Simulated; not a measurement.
All numbers below come from DFT PBE, scalar-relativistic, plane waves, PAW, and for the lanthanide a 4f-in-core norm-conserving potential. All cells share a 660 eV cutoff and Γ-centred k meshes spaced at most about 0.3 Å⁻¹ (2π included). No spin polarisation.

These are static total energies at zero pressure.

Compare these two cells of PrInBr4, each relaxed at this level.

A.

```xyz
6
Lattice="2.6623 1.5371 8.7531 -2.6623 1.5371 8.7531 0.0000 -3.0742 8.7531" Properties=species:S:1:pos:R:3 pbc="T T T"
Pr    0.0000    0.0000   13.1297
In    0.0000    0.0000    0.0000
Br    0.0000    0.0000   10.2087
Br    0.0000    0.0000   16.0506
Br    0.0000    0.0000   22.6020
Br    0.0000    0.0000    3.6573
```

B.

```xyz
6
Lattice="5.2114 -5.4630 0.0000 5.2114 5.4630 0.0000 0.0000 0.0000 4.5188" Properties=species:S:1:pos:R:3 pbc="T T T"
Pr    5.2114    0.0000    2.2594
In    0.0000    0.0000    0.0000
Br    2.3286    0.0000    2.2594
Br    8.0942    0.0000    2.2594
Br    5.2114   -1.9499    0.0000
Br    5.2114    1.9499    0.0000
```

Task: Which is lower in energy, and by how much?

Result: B is lower, by 12 meV/atom. A has space group R-3m (No. 166), 35.8 Å³/atom and a gap of 2.88 eV on its mesh; B has Pr and In ordered on rutile sites, space group Cmmm (No. 65), 42.9 Å³/atom and a gap of 2.41 eV. Counting Br atoms around In and Pr (those within 1.25 times the shortest such distance or 1.15 times the sum of covalent radii, 1.27 where that leaves under three; the shortest distance is added where it exceeds 1.18 times the sum of covalent radii), A has Pr 8, In 8 from 3.4 Å and B has Pr 6, In 6 from 3.2 Å. The lower one is the more open, so pressure narrows the difference. Both come from invented guesses.

Kohn–Sham gaps at this level usually fall short of measured ones. Cells relaxed within their symmetry can be saddle points.

The lanthanide is trivalent by construction, without f bands, f moments or other valences.
